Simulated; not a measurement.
The computed numbers are results of PBEsol, scalar-relativistic (no spin polarisation) in a plane-wave PAW code at 420 eV, 8×8×8 k-mesh, Gaussian smearing of 0.05 eV; PAW files: the program's generated set soft_2.

A crystal of composition K2X, relaxed at this level of theory, gives this pattern between 10° and 80°.

Cu Kα1 powder pattern (kinematic, no thermal factors).
```json
{"2θ (°)": "18.98", "relative intensity": "83"}
{"2θ (°)": "21.95", "relative intensity": "4"}
{"2θ (°)": "31.23", "relative intensity": "100"}
{"2θ (°)": "36.80", "relative intensity": "46"}
{"2θ (°)": "38.50", "relative intensity": "2"}
{"2θ (°)": "44.76", "relative intensity": "18"}
{"2θ (°)": "49.02", "relative intensity": "20"}
{"2θ (°)": "50.39", "relative intensity": "3"}
{"2θ (°)": "55.59", "relative intensity": "35"}
{"2θ (°)": "59.28", "relative intensity": "15"}
{"2θ (°)": "65.15", "relative intensity": "11"}
{"2θ (°)": "68.54", "relative intensity": "15"}
{"2θ (°)": "69.65", "relative intensity": "2"}
{"2θ (°)": "74.03", "relative intensity": "15"}
{"2θ (°)": "77.24", "relative intensity": "5"}
```

Problem. Which lattice and cell does the pattern come from?

Solution. Cubic, space group Fm-3m (No. 225), a = 8.093 Å, b = 8.093 Å, c = 8.093 Å, α = 90.00°, β = 90.00°, γ = 90.00°. The line positions fix the lattice at most, not the space group, and lines under 1 % of the strongest aren't listed; this is the group of the computed cell.

The calculation on K2X, where X is one element, gave:

| Quantity | Value |
| --- | --- |
| Band gap | 2.16 eV |
| Smallest direct gap | 2.23 eV |
| Formation energy from the elements (0 K, uncorrected) | -1.00 eV/atom |
| Bulk modulus (Birch–Murnaghan) | 14.3 GPa |
| Pressure derivative B0′ | 4.5 |
| Shear modulus (Hill) | 7.0 GPa |
| Young's modulus | 18.0 GPa |
| Poisson's ratio | 0.29 |
| Elastically stable | yes |

Sites: K on 8c, X on 4a.

Problem. Which element is X?
A. Sn
B. Te
C. Sb
D. I

Solution. B. X is Te, so the compound is K2Te.

The start was a prototype's sites filled with these elements; the Crystallography Open Database holds the compound in this structure.

Semilocal functionals underestimate band gaps, commonly by a third or more. For elements this heavy, spin–orbit coupling would shift levels and gaps; it isn't included here.

Wall-clock times with 3 atoms in the input, where recorded: PBEsol single point (5 runs), 2.2 to 11 s each; PBEsol elastic-constant run, 51 s. They ran on 4 threads (processor not recorded). Each time covers all that its run computed. The program was a development build.
